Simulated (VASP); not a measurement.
# Al (Fm-3m) in VASP: a series of runs, part 2 of 2

VASP 6.6.1.

### Step 3. Relaxation of cell and atoms, PBE

This run uses another cell than the first one, of 16.45 Å³/atom, 0.991 times its volume.

INCAR

```
PREC     = Accurate       # precision mode
ENCUT    = 520            # plane-wave cutoff, eV
EDIFF    = 1E-7           # SCF threshold, eV
ISMEAR   = 0              # smearing method
SIGMA    = 0.1            # smearing width, eV
LREAL    = False          # projectors in reciprocal space
LASPH    = True           # aspherical terms in the spheres
NELM     = 60             # most SCF steps
ALGO     = Fast           # electronic algorithm
ISIF     = 3              # what is computed and relaxed
LWAVE    = False          # write WAVECAR
LCHARG   = False          # write CHGCAR
GGA      = PE             # functional
IBRION   = 2              # ionic algorithm
NSW      = 80             # ionic steps
EDIFFG   = -0.002         # ionic threshold
```

KPOINTS

```
Automatic mesh
0
Gamma
  10 10 10
```

POSCAR

```
Al                                      
1.0
    0.0000000000      2.0187342045      2.0187342045
    2.0187342045      0.0000000000      2.0187342045
    2.0187342045      2.0187342045     -0.0000000000
  Al            
     1
Direct
     0.0000000000000000    0.0000000000000000    0.0000000000000000
```

Potentials or basis: VASP PAW PBE potentials, release 64 (Al).

The run is started by

```console
$ cat potpaw_PBE.64/Al/POTCAR > POTCAR
$ mpirun -np 1 vasp_std > vasp.out
```

OUTCAR:

```text
PREC = Accurate
   ENCUT = 520
   EDIFF = 1E-7
   ISMEAR = 0
   LREAL = False
   LASPH = True
   NELM = 60
   ISIF = 3
   GGA = PE
   IBRION = 2
   NSW = 80
   EDIFFG = -0.002

 ion  position               nearest neighbor table
   1  0.000  0.000  0.000-

  LATTYP: Found a face centered cubic cell.
 ALAT       =     4.0374684090

  Lattice vectors:

 A1 = (   0.0000000000,   2.0187342045,   2.0187342045)
 A2 = (   2.0187342045,   0.0000000000,   2.0187342045)
 A3 = (   2.0187342045,   2.0187342045,   0.0000000000)

Analysis of symmetry for initial positions (statically):
=====================================================================
 Subroutine PRICEL returns:
 Original cell was already a primitive cell.

 Routine SETGRP: Setting up the symmetry group for a
 face centered cubic supercell.

 Subroutine GETGRP returns: Found 48 space group operations
 (whereof 48 operations were pure point group operations)
 out of a pool of 48 trial point group operations.

The static configuration has the point symmetry O_h .

Analysis of symmetry for dynamics (positions and initial velocities):
=====================================================================
 Subroutine PRICEL returns:
 Original cell was already a primitive cell.

 Routine SETGRP: Setting up the symmetry group for a
 face centered cubic supercell.

 Subroutine GETGRP returns: Found 48 space group operations
 (whereof 48 operations were pure point group operations)
 out of a pool of 48 trial point group operations.

The dynamic configuration has the point symmetry O_h .

 Subroutine INISYM returns: Found 48 space group operations
 (whereof 48 operations are pure point group operations),
 and found     1 'primitive' translations

----------------------------------------------------------------------------------------

                                     Primitive cell

  volume of cell :      16.4538

  direct lattice vectors                    reciprocal lattice vectors
     0.000000000  2.018734204  2.018734204    -0.247679957  0.247679957  0.247679957
     2.018734204  0.000000000  2.018734204     0.247679957 -0.247679957  0.247679957
     2.018734204  2.018734204  0.000000000     0.247679957  0.247679957 -0.247679957

  length of vectors
     2.854921291  2.854921291  2.854921291     0.428994269  0.428994269  0.428994269

  position of ions in fractional coordinates (direct lattice)
     0.000000000  0.000000000  0.000000000

  ion indices of the primitive-cell ions
   primitive index   ion index
                 1           1

----------------------------------------------------------------------------------------

 KPOINTS: Automatic mesh

Automatic generation of k-mesh.
 Grid dimensions read from file:
 generate k-points for:   10   10   10

 Generating k-lattice:

  Cartesian coordinates                     Fractional coordinates (reciprocal lattice)
    -0.024767996  0.024767996  0.024767996     0.100000000  0.000000000  0.000000000
     0.024767996 -0.024767996  0.024767996     0.000000000  0.100000000  0.000000000
     0.024767996  0.024767996 -0.024767996     0.000000000  0.000000000  0.100000000

  Length of vectors
     0.042899427  0.042899427  0.042899427

  Shift w.r.t. Gamma in fractional coordinates (k-lattice)
     0.000000000  0.000000000  0.000000000

 Subroutine IBZKPT returns following result:
 ===========================================

 Found     47 irreducible k-points:

 Following reciprocal coordinates:
            Coordinates               Weight
  0.000000  0.000000  0.000000      1.000000
  0.100000  0.000000  0.000000      8.000000
  0.200000  0.000000  0.000000      8.000000
  0.300000  0.000000  0.000000      8.000000
  0.400000  0.000000  0.000000      8.000000
  0.500000  0.000000  0.000000      4.000000
[... 16 lines left out ...]
  0.300000  0.300000  0.000000      6.000000
  0.400000  0.300000  0.000000     24.000000
 [... further k-points ...]
   k-points           NKPTS =     47   k-points in BZ     NKDIM =     47   number of bands    NBANDS=      5
   number of dos      NEDOS =    301   number of ions     NIONS =      1
   total plane-waves  NPLWV =  13824
   dimension x,y,z NGX =    24 NGY =   24 NGZ =   24
   dimension x,y,z NGXF=    48 NGYF=   48 NGZF=   48
   ions per type =               1
   NGX,Y,Z   is equivalent  to a cutoff of  13.98, 13.98, 13.98 a.u.
   NGXF,Y,Z  is equivalent  to a cutoff of  27.95, 27.95, 27.95 a.u.
 SYSTEM =  unknown system
   PREC   = accura    normal or accurate (medium, high low for compatibility)
   ISTART =      0    job   : 0-new  1-cont  2-samecut
   ICHARG =      2    charge: 1-file 2-atom 10-const
   ISPIN  =      1    spin polarized calculation?
   LNONCOLLINEAR =      F non collinear calculations
   LSORBIT =      F    spin-orbit coupling
   LASPH  =      T    aspherical Exc in radial PAW
   ENCUT  =  520.0 eV  38.22 Ry    6.18 a.u.   5.31  5.31  5.31*2*pi/ulx,y,z
   NELM   =     60;   NELMIN=  2; NELMDL= -5     # of ELM steps
   EDIFF  = 0.1E-06   stopping-criterion for ELM
   LREAL  =      F    real-space projection
   EDIFFG = -.2E-02   stopping-criterion for IOM
   NSW    =     80    number of steps for IOM
   IBRION =      2    ionic relax: 0-MD 1-quasi-New 2-CG
   NFREE  =      1    steps in history (QN), initial steepest desc. (CG)
   ISIF   =      3    stress and relaxation
   ISYM   =      2    0-nonsym 1-usesym 2-fastsym
   POTIM  = 0.5000    time-step for ionic-motion
   TEBEG  =    0.0;   TEEND  =   0.0 temperature during run
   PSTRESS=    0.0 pullay stress
   NELECT =       3.0000    total number of electrons
   NUPDOWN=      -1.0000    fix difference up-down
   EMIN   =  10.00;   EMAX   =-10.00  energy-range for DOS
   EFERMI =   0.00;   METHOD = LEGACY
   ISMEAR =     0;   SIGMA  =   0.10  broadening in eV -4-tet -1-fermi 0-gaus
   EFERMI_NEDOS =   21; number of points for ismear=-14 and -15
   IALGO  =     68    algorithm
   IMIX   =      4    mixing-type and parameters
     AMIX     =   0.40;   BMIX     =  1.00
     AMIX_MAG =   1.60;   BMIX_MAG =  1.00
  volume/ion in A,a.u.               =      16.45       111.04
  Fermi-wavevector in a.u.,A,eV,Ry     =   0.928309  1.754251 11.724936  0.861758
  Thomas-Fermi vector in A             =   2.054472
   LORBIT       =      0    0 simple, 1 ext, 2 COOP (PROOUT), +10 PAW based schemes
   GGA     = PE    functional components
   LHFCALC =     F    Hartree Fock is set to
   AEXX    =    0.0000 exact exchange contribution
   IVDW    =     0    specifies the selected vdW correction
   LEPSILON=     F    determine dielectric tensor
   LRPA    =     F    only Hartree local field effects (RPA)
 conjugate gradient relaxation of ions
 non-spin polarized calculation
 RMM-DIIS sequential band-by-band and
 Gauss-broadening in eV      SIGMA  =   0.10
  energy-cutoff  :      520.00
  volume of cell :       16.45
 maximum number of plane-waves:       459
 NGX is ok and might be reduce to    24
   NGX = 11   NGY = 11   NGZ = 11

 number of electron       3.0000000 magnetization

 Free energy of the ion-electron system (eV)
  ---------------------------------------------------
  ext. energy  EPLUGINS =         0.00000000
  ---------------------------------------------------
  free energy    TOTEN  =        -3.72792314 eV

  energy without entropy =       -3.72279625  energy(sigma->0) =       -3.72535969

 E-fermi :   8.1617     XC(G=0): -10.2076

 val. band max:        8.1476495187   @ k =  -0.4000   0.4000   0.1000
 cond. band min:       8.2314389375   @ k =  -0.3000   0.4000   0.1000
 fundamental gap:      0.0837894187
 Fermi energy:         8.1617435922

 k-point     1 :       0.0000    0.0000    0.0000
  band No.  band energies     occupation
      1      -3.1254      2.00000
      2      20.6629      0.00000
      3      20.6629      0.00000
      4      20.6630      0.00000
      5      22.1752      0.00000

 k-point     2 :       0.1000    0.0000    0.0000
  band No.  band energies     occupation
      1      -2.8532      2.00000
      2      17.3728      0.00000
      3      19.9434      0.00000
      4      19.9434      0.00000
      5      22.8262      0.00000
[... 169 lines left out ...]
 k-point    24 :       0.4000    0.3000    0.0000
  band No.  band energies     occupation
      1       1.4285      2.00000
      2      11.4748      0.00000
      3      11.9217      0.00000
      4      14.4850      0.00000
      5      15.7864      0.00000

 [... further k-points ...]
[... 5 lines left out ...]
  --------------------------------------------------------------------------------------
  -------------------------------------------------------------------------------------
  Total        0.0017836      0.0017836      0.0017836      0.0000000     -0.0000000      0.0000000
  in kB        0.1736733      0.1736733      0.1736733      0.0000000     -0.0000000      0.0000000
  external PRESSURE =       0.1736733 kB  Pullay stress =       0.0000000 kB

 VOLUME and BASIS-vectors are now :
 -----------------------------------------------------------------------------
  energy-cutoff  :      520.00
  volume of cell :       16.45
      direct lattice vectors                 reciprocal lattice vectors
     0.000000000  2.018734204  2.018734204    -0.247679957  0.247679957  0.247679957
     2.018734204  0.000000000  2.018734204     0.247679957 -0.247679957  0.247679957
     2.018734204  2.018734204  0.000000000     0.247679957  0.247679957 -0.247679957

 POSITION                                       TOTAL-FORCE (eV/Angst)
 -----------------------------------------------------------------------------------
      0.00000      0.00000      0.00000         0.000000      0.000000      0.000000
 -----------------------------------------------------------------------------------
    total drift:                               -0.000000      0.000000      0.000000

  FREE ENERGIE OF THE ION-ELECTRON SYSTEM (eV)
  ---------------------------------------------------
  free  energy   TOTEN  =        -3.7279231352 eV

  energy  without entropy=       -3.7227962491  energy(sigma->0) =       -3.72535969

 reached required accuracy - stopping structural energy minimisation
```

Wall time 3.9 s (1 thread of AMD EPYC 9R14 (Zen 4), shared host); peak memory 0.1 GiB.

Results:

* Free energy: -3.7279 eV
* Pressure after relaxing: 0.0 GPa
* Band gap on the k mesh: none (metal or under the smearing width)

Final structure:
```
Al
1.0
     0.00000    2.01873    2.01873
     2.01873    0.00000    2.01873
     2.01873    2.01873    0.00000
Al
1
Direct
  0.00000 0.00000 0.00000
```

Caveat: the relaxation stopped at its first step, so nothing moved.

### Step 4. Vibrations by finite differences, PBE

This run uses another cell than the first one, of 16.45 Å³/atom, 0.991 times its volume.

Changes to INCAR since step 3:

```diff
@@ -2,3 +2,3 @@
 ENCUT    = 520            # plane-wave cutoff, eV
-EDIFF    = 1E-7           # SCF threshold, eV
+EDIFF    = 1E-8           # SCF threshold, eV
 ISMEAR   = 0              # smearing method
@@ -13,4 +13,6 @@
 GGA      = PE             # functional
-IBRION   = 2              # ionic algorithm
-NSW      = 80             # ionic steps
-EDIFFG   = -0.002         # ionic threshold
+NBANDS   = 8              # bands
+IBRION   = 6              # ionic algorithm
+NFREE    = 2            
+POTIM    = 0.015          # step
+NSW      = 1              # ionic steps
```

KPOINTS is that of step 3.

Changes to POSCAR since step 3:

```diff
@@ -4,3 +4,3 @@
     2.0187342045      0.0000000000      2.0187342045
-    2.0187342045      2.0187342045     -0.0000000000
+    2.0187342045      2.0187342045      0.0000000000
   Al
```

Potentials or basis: VASP PAW PBE potentials, release 64 (Al).

The run is started by

```console
$ cat potpaw_PBE.64/Al/POTCAR > POTCAR
$ mpirun -np 1 vasp_std > vasp.out
```

OUTCAR:

```text
PREC = Accurate
   ENCUT = 520
   EDIFF = 1E-8
   ISMEAR = 0
   LREAL = False
   LASPH = True
   NELM = 60
   ISIF = 3
   GGA = PE
   IBRION = 6
   NFREE = 2
   POTIM = 0.015
   NSW = 1

 ion  position               nearest neighbor table
   1  0.000  0.000  0.000-

  LATTYP: Found a face centered cubic cell.
 ALAT       =     4.0374684090

  Lattice vectors:

 A1 = (   0.0000000000,   2.0187342045,   2.0187342045)
 A2 = (   2.0187342045,   0.0000000000,   2.0187342045)
 A3 = (   2.0187342045,   2.0187342045,   0.0000000000)

Analysis of symmetry for initial positions (statically):
=====================================================================
 Subroutine PRICEL returns:
 Original cell was already a primitive cell.

 Routine SETGRP: Setting up the symmetry group for a
 face centered cubic supercell.

 Subroutine GETGRP returns: Found 48 space group operations
 (whereof 48 operations were pure point group operations)
 out of a pool of 48 trial point group operations.

The static configuration has the point symmetry O_h .

Analysis of symmetry for dynamics (positions and initial velocities):
=====================================================================
 Subroutine PRICEL returns:
 Original cell was already a primitive cell.

 Routine SETGRP: Setting up the symmetry group for a
[... 612 lines left out ...]
      7      29.6787      0.00000
      8      31.9287      0.00000

 [... further k-points ...]
[... 5 lines left out ...]
  --------------------------------------------------------------------------------------
  -------------------------------------------------------------------------------------
  Total        0.0019026      0.0019026      0.0019026     -0.0000000     -0.0000000      0.0000000
  in kB        0.1852640      0.1852640      0.1852640     -0.0000000     -0.0000000      0.0000000
  external PRESSURE =       0.1852640 kB  Pullay stress =       0.0000000 kB
[... 16 lines left out ...]
  FREE ENERGIE OF THE ION-ELECTRON SYSTEM (eV)
  ---------------------------------------------------
  free  energy   TOTEN  =        -3.7279232098 eV

  energy  without entropy=       -3.7227963141  energy(sigma->0) =       -3.72535976

 INTERNAL STRAIN TENSORS FROM STRAINED CELLS
 ============================================

 INTERNAL STRAIN TENSOR FOR ION    1 for displacements in x,y,z  (eV/Angst):
          X           Y           Z          XY          YZ          ZX
  --------------------------------------------------------------------------------
  x     0.00000    -0.00000     0.00000     0.00000    -0.00000     0.00000
  y     0.00000     0.00000    -0.00000     0.00000    -0.00000     0.00000
  z     0.00000     0.00000     0.00000     0.00000    -0.00000     0.00000

 INTERNAL STRAIN TENSORS FROM DISPLACED ATOMS
 ============================================

 INTERNAL STRAIN TENSOR FOR ION    1 for displacements in x,y,z  (eV/Angst):
          X           Y           Z          XY          YZ          ZX
  --------------------------------------------------------------------------------
  x     0.00000     0.00000     0.00000     0.00000     0.00000     0.00000
  y     0.00000     0.00000     0.00000     0.00000     0.00000     0.00000
  z     0.00000     0.00000     0.00000     0.00000     0.00000     0.00000

 Eigenvectors and eigenvalues of the dynamical matrix
 ----------------------------------------------------

   1 f/i=    0.000000 THz     0.000000 2PiTHz    0.000000 cm-1     0.000000 meV
             X         Y         Z           dx          dy          dz
      0.000000  0.000000  0.000000     0.707107   -0.707107    0.000000

   2 f/i=    0.000000 THz     0.000000 2PiTHz    0.000000 cm-1     0.000000 meV
             X         Y         Z           dx          dy          dz
      0.000000  0.000000  0.000000    -0.707107   -0.707107    0.000000

   3 f/i=    0.000000 THz     0.000000 2PiTHz    0.000000 cm-1     0.000000 meV
             X         Y         Z           dx          dy          dz
      0.000000  0.000000  0.000000     0.000000    0.000000    1.000000

--------------------------------------------------------------------------------------------------------

 ELASTIC MODULI CONTR FROM IONIC RELAXATION (kBar)
 Direction    XX          YY          ZZ          XY          YZ          ZX
 --------------------------------------------------------------------------------
 XX           0.0000      0.0000      0.0000      0.0000      0.0000      0.0000
 YY           0.0000      0.0000      0.0000      0.0000      0.0000      0.0000
 ZZ           0.0000      0.0000      0.0000      0.0000      0.0000      0.0000
 XY           0.0000      0.0000      0.0000      0.0000      0.0000      0.0000
 YZ           0.0000      0.0000      0.0000      0.0000      0.0000      0.0000
 ZX           0.0000      0.0000      0.0000      0.0000      0.0000      0.0000
 --------------------------------------------------------------------------------

 TOTAL ELASTIC MODULI (kBar)
 Direction    XX          YY          ZZ          XY          YZ          ZX
 --------------------------------------------------------------------------------
 XX          -5.9594   1109.4899   1109.4899      0.0000      0.0000     -0.0000
 YY        1109.4899     -5.9594   1109.4899      0.0000      0.0000     -0.0000
 ZZ        1109.4899   1109.4899     -5.9594      0.0000      0.0000      0.0000
 XY           0.0000      0.0000      0.0000   -418.9151      0.0000      0.0000
 YZ           0.0000      0.0000      0.0000      0.0000   -418.9151      0.0000
 ZX          -0.0000     -0.0000      0.0000      0.0000      0.0000   -418.9151
 --------------------------------------------------------------------------------
```

It took 2.6 min on 1 thread of AMD EPYC 9R14 (Zen 4), shared host; peak memory 0.16 GiB.

Results:

```yaml
Elastic_constants_C11_C12_C44: -1, 111, -42 GPa
Voigt_bulk_modulus: 74 GPa
```

Elastic tensor in Voigt notation (GPa, in the Cartesian axes of the cell as first typed):
```
 -1 111 111   0   0   0
111  -1 111   0   0   0
111 111  -1   0   0   0
  0   0   0 -42   0   0
  0   0   0   0 -42   0
  0   0   0   0   0 -42
```

Clamped-ion elastic tensor (GPa):
```
 -1 111 111   0   0   0
111  -1 111   0   0   0
111 111  -1   0   0   0
  0   0   0 -42   0   0
  0   0   0   0 -42   0
  0   0   0   0   0 -42
```

Note on the elastic constants: the cell is under a pressure of 0.02 GPa, the mean of the first three numbers on OUTCAR's first "in kB" line. VASP's IBRION = 6 tables leave the pressure out of the nine constants of the upper-left block (C11, C12, …, C33). This is a convention, and it matters only for a stressed cell: the moduli and the test of stability need the slopes of stress against strain, which include it. So 0.02 GPa was added to those nine, and the others, such as C44, are unchanged. The table in the OUTCAR excerpt is as VASP printed it.

Caveat: the elastic tensor has a negative eigenvalue, so either the cell is unstable as it stands or the mesh is too thin.
